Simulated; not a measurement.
Computed with DFT PBE, scalar-relativistic, plane waves, PAW. The final run on the 5-atom cell used 420 eV, a Γ-centred 6×6×10 mesh, 0.02 eV smearing and no spin polarisation.

The zero of energy is the elements' standard structures at the same level (O₂ as a molecule); no fitted shifts are applied.

Problem. Propose a candidate for a hexagonal wide-gap insulator made of Al and O, with a gap near 3.6 eV, a formation energy near −2.62 eV/atom and about 11 Å³ per atom, in a cell of 5 atoms.

Solution. Al2O3, space group P6/mmm (No. 191). Al is surrounded by 6 O at 1.93 Å; O is surrounded by 4 Al at 1.93 Å and 6 O at 2.53 Å.

```
CELL_PARAMETERS angstrom
5.05684 0.00000 0.00000
-2.52842 4.37935 0.00000
0.00000 0.00000 2.52850
ATOMIC_POSITIONS crystal
Al 0.33333 0.66667 0.50000
Al 0.66667 0.33333 0.50000
O 0.50000 0.50000 0.00000
O 0.00000 0.50000 0.00000
O 0.50000 0.00000 0.00000
```

* Volume per atom: 11.20 Å³
* Density: 3.02 g/cm³
* Energy over the elements: −2.622 eV/atom
* Gap on the 6×6×10 mesh of the 5-atom cell: 3.58 eV

The structure comes from a generated guess, relaxed at this level; another structure or a mixture of phases may lie lower. Other answers may fit too; this one was computed.

Kohn–Sham gaps at this level usually fall short of measured ones. A structure relaxed within its symmetry needn't be a true minimum.

Wall times with 5 atoms in the input, where recorded: PBE single point, 3.2 s; PBE cell relaxation (2 runs), 18 to 23 s each. They ran on one thread of AMD EPYC 7R43 (Zen 3). Launch command: `dft run input.yaml --threads 1 --pin off --max-ram 2048MiB --backend cpu --events-out ev --progress --plain --runs-dir out`. This isn't a like-for-like benchmark. The hosts were shared, and the program was a development build.
